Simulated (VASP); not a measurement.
# LaAl (Fm-3m) in VASP: a series of runs, part 2 of 2

VASP 6.6.1. The steps go on from the part before.

## 3. Relaxation of cell and atoms, PBE (species swapped into the HoTe type (Fm-3m, No. 225))

Contents of INCAR:

```
PREC     = Accurate       # precision mode
ENCUT    = 600            # plane-wave cutoff, eV
EDIFF    = 1E-6           # SCF threshold, eV
ISMEAR   = 0              # smearing method
SIGMA    = 0.1            # smearing width, eV
LREAL    = False          # projectors in reciprocal space
LASPH    = True           # aspherical terms in the spheres
NELM     = 100            # most SCF steps
ALGO     = Fast           # electronic algorithm
ISIF     = 3              # what is computed and relaxed
LWAVE    = False          # write WAVECAR
LCHARG   = False          # write CHGCAR
GGA      = PE             # functional
IBRION   = 2              # ionic algorithm
NSW      = 100            # ionic steps
EDIFFG   = -0.01          # ionic threshold
```

Contents of KPOINTS:

```
Automatic mesh
0
Gamma
  16 16 16
```

Contents of POSCAR:

```
LaAl
1.0
    0.0000000000      3.2034083327      3.2034083327
    3.2034083327      0.0000000000      3.2034083327
    3.2034083327      3.2034083327      0.0000000000
La Al
1 1
Direct
    0.0000000000      0.0000000000      0.0000000000
    0.5000000000      0.5000000000      0.5000000000
```

Potentials or basis: VASP PAW PBE potentials, release 64 (La, Al).

The run is started by

```sh
$ cat potpaw_PBE.64/La/POTCAR potpaw_PBE.64/Al/POTCAR > POTCAR
$ mpirun -np 1 vasp_std > vasp.out
```

OUTCAR:

```text
PREC = Accurate
   ENCUT = 600
   EDIFF = 1E-6
   ISMEAR = 0
   LREAL = False
   LASPH = True
   NELM = 100
   ISIF = 3
   GGA = PE
   IBRION = 2
   NSW = 100
   EDIFFG = -0.01

 ion  position               nearest neighbor table
   1  0.000  0.000  0.000-   2 3.20   2 3.20   2 3.20   2 3.20   2 3.20   2 3.20
   2  0.500  0.500  0.500-   1 3.20   1 3.20   1 3.20   1 3.20   1 3.20   1 3.20

  LATTYP: Found a face centered cubic cell.
 ALAT       =     6.4068166654

  Lattice vectors:

 A1 = (   0.0000000000,   3.2034083327,   3.2034083327)
 A2 = (   3.2034083327,   0.0000000000,   3.2034083327)
 A3 = (   3.2034083327,   3.2034083327,   0.0000000000)

Analysis of symmetry for initial positions (statically):
=====================================================================
 Subroutine PRICEL returns:
[... 268 lines left out ...]
      3     -10.7722      2.00000
      4     -10.7722      2.00000
      5      -0.2809      2.00000
      6       6.6258      0.00000
      7       6.6259      0.00000
      8       6.6277      0.00000
      9       6.7181      0.00000
     10       6.7181      0.00000
     11       6.7204      0.00000
[... 309 lines left out ...]
 k-point    24 :      -0.0625    0.0625    0.0000
  band No.  band energies     occupation
      1     -27.2148      2.00000
      2     -10.8009      2.00000
      3     -10.7801      2.00000
      4     -10.7735      2.00000
      5      -0.1354      2.00000
      6       6.1948      0.00000
      7       6.2355      0.00000
      8       6.3274      0.00000
      9       6.6864      0.00000
     10       6.8816      0.00000
     11       6.9139      0.00000

 [... further k-points ...]

------------------------ aborting loop because EDIFF is reached ----------------------------------------

  FORCE on cell =-STRESS in cart. coord.  units (eV):
  Direction    XX          YY          ZZ          XY          YZ          ZX
  --------------------------------------------------------------------------------------
  -------------------------------------------------------------------------------------
  Total       -0.0056918     -0.0056918     -0.0056918      0.0000000      0.0000000     -0.0000000
  in kB       -0.1389071     -0.1389071     -0.1389071      0.0000000      0.0000000     -0.0000000
  external PRESSURE =      -0.1389071 kB  Pullay stress =       0.0000000 kB
[... 17 lines left out ...]
  FREE ENERGIE OF THE ION-ELECTRON SYSTEM (eV)
  ---------------------------------------------------
  free  energy   TOTEN  =        -8.4249872813 eV

  energy  without entropy=       -8.4024916771  energy(sigma->0) =       -8.41373948

 reached required accuracy - stopping structural energy minimisation
```

OSZICAR:

```text
N       E                     dE             d eps       ncg     rms          rms(c)
DAV:   1     0.125947798334E+03    0.12595E+03   -0.52596E+03  3190   0.161E+03
DAV:   2     0.169187240642E+01   -0.12426E+03   -0.12253E+03  4806   0.223E+02
DAV:   3    -0.770886326744E+01   -0.94007E+01   -0.92287E+01  4296   0.961E+01
DAV:   4    -0.837931385209E+01   -0.67045E+00   -0.65841E+00  6086   0.227E+01
[... 26 lines left out ...]
       N       E                     dE             d eps       ncg     rms          rms(c)
DAV:   1    -0.842501246858E+01   -0.25085E-04   -0.43661E-04  4836   0.207E-01    0.213E-02
RMM:   2    -0.842498975873E+01    0.22710E-04   -0.39882E-05  3999   0.864E-02    0.103E-02
RMM:   3    -0.842498752940E+01    0.22293E-05   -0.76429E-05  4248   0.777E-02    0.291E-03
RMM:   4    -0.842498728134E+01    0.24805E-06   -0.73359E-06  3091   0.284E-02
   3 F= -.84249873E+01 E0= -.84137395E+01  d E =-.251737E-04
```

CONTCAR:

```text
LaAl
   1.00000000000000
    -0.0000000000000000    3.2018631015807091    3.2018631015807091
     3.2018631015807091   -0.0000000000000000    3.2018631015807091
     3.2018631015807091    3.2018631015807091   -0.0000000000000000
  La              Al
     1     1
Direct
     0.0000000000000000    0.0000000000000000    0.0000000000000000
     0.5000000000000000    0.5000000000000000    0.5000000000000000

  0.00000000E+00  0.00000000E+00  0.00000000E+00
  0.00000000E+00  0.00000000E+00  0.00000000E+00
```

Wall time 3.2 min (1 thread of Intel Xeon Platinum 8488C (Sapphire Rapids), shared host); peak memory 0.36 GiB.

What came out:

- Free energy: -8.4250 eV
- Relaxed volume: 32.83 Å³/atom
- Relaxed cell: a = 4.528 Å, b = 4.528 Å, c = 4.528 Å, α = 60.00°, β = 60.00°, γ = 60.00°
- Space group after relaxing (to 0.05 Å): Fm-3m (No. 225)
- Energy gained by relaxing: 0.0 meV/atom
- Ionic steps: 3
- Pressure after relaxing: 0.0 GPa
- Band gap on the k mesh: none (metal or under the smearing width)

Final structure:
```cif
data_structure
_symmetry_space_group_name_H-M 'P 1'
_symmetry_Int_Tables_number 1
_cell_length_a 4.5281
_cell_length_b 4.5281
_cell_length_c 4.5281
_cell_angle_alpha 60.000
_cell_angle_beta 60.000
_cell_angle_gamma 60.000
_cell_volume 65.65
loop_
_atom_site_label
_atom_site_type_symbol
_atom_site_fract_x
_atom_site_fract_y
_atom_site_fract_z
_atom_site_occupancy
La1 La 0.00000 0.00000 0.00000 1
Al1 Al 0.50000 0.50000 0.50000 1
```

Spin-orbit coupling is left out, which matters for the levels of La.

## 4. Single point, PBE (species swapped into the HoTe type (Fm-3m, No. 225))

Contents of INCAR:

```
SYSTEM = LaAl
  PREC = Accurate
  ENCUT = 520
  EDIFF = 1E-7
  ISMEAR = 0
  SIGMA = 0.1
  LREAL = .False.
  LASPH = .True.
  NELM = 80
  ALGO = Normal
  ISIF = 2
  LWAVE = .False.
  LCHARG = .False.
  GGA = PE
  NBANDS = 14
```

Contents of KPOINTS:

```
regular mesh
0
Gamma
  6 6 6
  0 0 0
```

Contents of POSCAR:

```
LaAl
1.0
    0.0000000000      2.8018987200      2.8018987200
    2.8018987200      0.0000000000      2.8018987200
    2.8018987200      2.8018987200      0.0000000000
La Al
1 1
Direct
    0.0000000000      0.0000000000      0.0000000000
    0.5000000000      0.5000000000      0.5000000000
```

Potentials or basis: VASP PAW PBE potentials, release 64 (La, Al).

The run is started by

```sh
$ cat potpaw_PBE.64/La/POTCAR potpaw_PBE.64/Al/POTCAR > POTCAR
$ mpirun -np 1 vasp_std > vasp.out
```

OUTCAR:

```text
SYSTEM = LaAl
   PREC = Accurate
   ENCUT = 520
   EDIFF = 1E-7
   ISMEAR = 0
   LREAL = .False.
   LASPH = .True.
   NELM = 80
   ISIF = 2
   GGA = PE

 ion  position               nearest neighbor table
   1  0.000  0.000  0.000-   2 2.80   2 2.80   2 2.80   2 2.80   2 2.80   2 2.80
   2  0.500  0.500  0.500-   1 2.80   1 2.80   1 2.80   1 2.80   1 2.80   1 2.80

  LATTYP: Found a face centered cubic cell.
 ALAT       =     5.6037974400

  Lattice vectors:

 A1 = (   0.0000000000,   2.8018987200,   2.8018987200)
 A2 = (   2.8018987200,   0.0000000000,   2.8018987200)
 A3 = (   2.8018987200,   2.8018987200,   0.0000000000)

Analysis of symmetry for initial positions (statically):
=====================================================================
 Subroutine PRICEL returns:
 Original cell was already a primitive cell.

 Routine SETGRP: Setting up the symmetry group for a
 face centered cubic supercell.

 Subroutine GETGRP returns: Found 48 space group operations
 (whereof 48 operations were pure point group operations)
 out of a pool of 48 trial point group operations.

The static configuration has the point symmetry O_h .

Analysis of symmetry for dynamics (positions and initial velocities):
[... 170 lines left out ...]
     10      11.0762      0.00000
     11      11.0762      0.00000
     12      11.4119      0.00000
     13      11.4119      0.00000
     14      11.7394      0.00000
[... 241 lines left out ...]
      1     -22.2736      2.00000
      2      -6.8210      2.00000
      3      -6.5043      2.00000
      4      -6.3811      2.00000
      5       4.6069      2.00000
      6       8.3082      2.00000
      7       9.2830      0.06104
      8       9.5676      0.00000
      9      11.5040      0.00000
     10      12.1051      0.00000
     11      12.4524      0.00000
     12      12.4726      0.00000
     13      12.4869      0.00000
     14      12.7066      0.00000

------------------------ aborting loop because EDIFF is reached ----------------------------------------

  FORCE on cell =-STRESS in cart. coord.  units (eV):
  Direction    XX          YY          ZZ          XY          YZ          ZX
  --------------------------------------------------------------------------------------
  -------------------------------------------------------------------------------------
  Total        7.8889346      7.8889346      7.8889346      0.0000000     -0.0000000      0.0000000
  in kB      287.3039810    287.3039810    287.3039810      0.0000000     -0.0000000      0.0000000
  external PRESSURE =     287.3039810 kB  Pullay stress =       0.0000000 kB

 VOLUME and BASIS-vectors are now :
 -----------------------------------------------------------------------------
  energy-cutoff  :      520.00
  volume of cell :       43.99
      direct lattice vectors                 reciprocal lattice vectors
     0.000000000  2.801898720  2.801898720    -0.178450419  0.178450419  0.178450419
     2.801898720  0.000000000  2.801898720     0.178450419 -0.178450419  0.178450419
     2.801898720  2.801898720  0.000000000     0.178450419  0.178450419 -0.178450419

 POSITION                                       TOTAL-FORCE (eV/Angst)
 -----------------------------------------------------------------------------------
      0.00000      0.00000      0.00000         0.000000      0.000000      0.000000
      2.80190      2.80190      2.80190         0.000000     -0.000000     -0.000000
 -----------------------------------------------------------------------------------
    total drift:                               -0.000000      0.000000      0.000000

  FREE ENERGIE OF THE ION-ELECTRON SYSTEM (eV)
  ---------------------------------------------------
  free  energy   TOTEN  =        -6.9194359532 eV

  energy  without entropy=       -6.9096034278  energy(sigma->0) =       -6.91451969
```

Run time: 22 s. Hardware: 1 thread of Intel Xeon Platinum 8488C (Sapphire Rapids), shared host; peak memory 0.18 GiB.

What came out:

```yaml
Free_energy: -6.9194 eV
Pressure: 28.7 GPa
Band_gap_on_the_k_mesh: none (metal or under the smearing width)
```

Levels at points of the mesh, in eV from the Fermi level:
| k point | band 4 | band 5 | band 6 | band 7 | band 8 | band 9 | band 10 | band 11 |
| --- | --- | --- | --- | --- | --- | --- | --- | --- |
| (0.00, 0.00, 0.00) | -15.08 | -6.16 | 1.01 | 1.01 | 1.01 | 1.93 | 1.93 | 1.93 |
| (0.50, 0.00, 0.00) | -15.21 | -2.92 | -2.07 | -0.75 | -0.75 | 2.34 | 2.88 | 2.88 |
| (0.50, 0.50, 0.00) | -15.48 | -5.22 | -1.42 | 1.16 | 2.00 | 2.00 | 3.14 | 3.35 |

Caveat: the pressure on the cell as given is tens of GPa.

## 5. Single point, PBE (species swapped into the HoTe type (Fm-3m, No. 225))

Contents of INCAR:

```
SYSTEM = LaAl
PREC = Accurate
ENCUT = 520
EDIFF = 1E-6
ISMEAR = 0
SIGMA = 0.1
LREAL = .False.
LASPH = .True.
NELM = 60
ALGO = Normal
ISIF = 2
LWAVE = .False.
LCHARG = .False.
GGA = PE
NBANDS = 14
```

Contents of KPOINTS:

```
Automatic mesh
0
Gamma
  6 6 6
  0 0 0
```

Contents of POSCAR:

```
LaAl
1.0
    0.0000000000      3.2034083327      3.2034083327
    3.2034083327      0.0000000000      3.2034083327
    3.2034083327      3.2034083327      0.0000000000
La Al
1 1
Direct
    0.0000000000      0.0000000000      0.0000000000
    0.5000000000      0.5000000000      0.5000000000
```

The run is started by

```sh
$ cat potpaw_PBE.64/La/POTCAR potpaw_PBE.64/Al/POTCAR > POTCAR
$ mpirun -np 1 vasp_std > vasp.out
```

It took 22 s on 1 thread of Intel Xeon Platinum 8488C (Sapphire Rapids), shared host; peak memory 0.21 GiB.

The run converged. Its results:

```yaml
Free_energy: -8.4084 eV
Pressure: 0.0 GPa
Band_gap_on_the_k_mesh: none (metal or under the smearing width)
```

Levels at points of the mesh, in eV from the Fermi level:
| k point | band 5 | band 6 | band 7 | band 8 | band 9 | band 10 |
| --- | --- | --- | --- | --- | --- | --- |
| (0.00, 0.00, 0.00) | -5.60 | 1.30 | 1.30 | 1.30 | 1.40 | 1.40 |
| (0.50, 0.00, 0.00) | -3.35 | -2.17 | -0.30 | -0.30 | 1.76 | 1.97 |
| (0.50, 0.50, 0.00) | -4.44 | -0.28 | -0.11 | 1.20 | 1.20 | 2.06 |

The run has no spin-orbit coupling, so splittings on La are missing.

## 6. Relaxation of cell and atoms, PBE (species swapped into the HoTe type (Fm-3m, No. 225))

Contents of INCAR:

```
SYSTEM = LaAl
PREC = Accurate
ENCUT = 600
EDIFF = 1E-6
ISMEAR = 0
SIGMA = 0.1
LREAL = .FALSE.
LASPH = .TRUE.
NELM = 60
ALGO = Normal
ISIF = 3
LWAVE = .FALSE.
LCHARG = .FALSE.
GGA = PE
IBRION = 2
NSW = 90
EDIFFG = -0.04
```

Contents of KPOINTS:

```
regular mesh
0
G
  6 6 6
  0 0 0
```

Contents of POSCAR:

```
LaAl
1.0
    0.0000000000      2.8018987200      2.8018987200
    2.8018987200      0.0000000000      2.8018987200
    2.8018987200      2.8018987200      0.0000000000
La Al
1 1
Direct
    0.0000000000      0.0000000000      0.0000000000
    0.5000000000      0.5000000000      0.5000000000
```

Potentials or basis: VASP PAW PBE potentials, release 64 (La, Al).

The run is started by

```sh
$ cat potpaw_PBE.64/La/POTCAR potpaw_PBE.64/Al/POTCAR > POTCAR
$ mpirun -np 1 vasp_std > vasp.out
```

Wall time 56 s (1 thread of Intel Xeon Platinum 8488C (Sapphire Rapids), shared host); peak memory 0.18 GiB.

The run converged. Its results:

```
Free energy                            : -8.4069 eV
Relaxed volume                         : 32.89 Å³/atom
Relaxed cell                           : a = 4.531 Å, b = 4.531 Å, c = 4.531 Å, α = 60.00°, β = 60.00°, γ = 60.00°
Space group after relaxing (to 0.05 Å) : Fm-3m (No. 225)
Energy gained by relaxing              : 743.3 meV/atom
Ionic steps                            : 4
Pressure after relaxing                : 0.0 GPa
Band gap on the k mesh                 : none (metal or under the smearing width)
```

The path:
| step | energy change (eV) | largest force (eV/Å) | pressure (GPa) | volume (Å³) |
| --- | --- | --- | --- | --- |
| 1 | 0.0000 | 0.0000 | 28.77 | 43.99 |
| 2 | -1.3736 | 0.0000 | -3.89 | 74.24 |
| 3 | -1.4862 | 0.0000 | 0.29 | 65.25 |
| 4 | -1.4866 | 0.0000 | -0.04 | 65.78 |

Final structure:
```cif
data_structure
_symmetry_space_group_name_H-M 'P 1'
_symmetry_Int_Tables_number 1
_cell_length_a 4.5310
_cell_length_b 4.5310
_cell_length_c 4.5310
_cell_angle_alpha 60.000
_cell_angle_beta 60.000
_cell_angle_gamma 60.000
_cell_volume 65.78
loop_
_atom_site_label
_atom_site_type_symbol
_atom_site_fract_x
_atom_site_fract_y
_atom_site_fract_z
_atom_site_occupancy
La1 La 0.00000 0.00000 0.00000 1
Al1 Al 0.50000 0.50000 0.50000 1
```

Levels at points of the mesh, in eV from the Fermi level:
```csv
k point,band 3,band 4,band 5,band 6,band 7,band 8,band 9,band 10,band 11
"(0.00, 0.00, 0.00)",-16.10,-16.10,-5.60,1.30,1.30,1.30,1.40,1.40,1.40
"(0.50, 0.00, 0.00)",-16.13,-16.13,-3.35,-2.17,-0.30,-0.30,1.76,1.97,1.97
"(0.50, 0.50, 0.00)",-16.20,-16.20,-4.44,-0.28,-0.11,1.20,1.20,2.06,2.12
```

Caveat: the volume moved by over 15 % at a fixed basis, so the end points are rough.

## 7. Overview

```csv
task,cell,k mesh,cutoff (eV),gap on the mesh (eV),pressure (GPa),relaxed volume (Å³/atom)
single point,"species swapped into the HoTe type (Fm-3m, No. 225)",16 × 16 × 16,520,none,-0.1,-
relaxation of cell and atoms,"relaxed from: species swapped into the HoTe type (Fm-3m, No. 225)",16 × 16 × 16,600,none,0.0,32.83
single point,"species swapped into the HoTe type (Fm-3m, No. 225)",6 × 6 × 6,520,none,0.0,-
relaxation of cell and atoms,"relaxed from: species swapped into the HoTe type (Fm-3m, No. 225)",6 × 6 × 6,600,none,0.0,32.89
```

Alike in all rows: level PBE; potentials or basis VASP PAW PBE potentials, release 64 (La, Al); no spin polarisation; smearing gaussian 0.1 eV.

Caveats: the volume moved by over 15 % at a fixed basis, so the end points are rough (some runs).

Absolute energies hang on the potentials; compare differences alone.
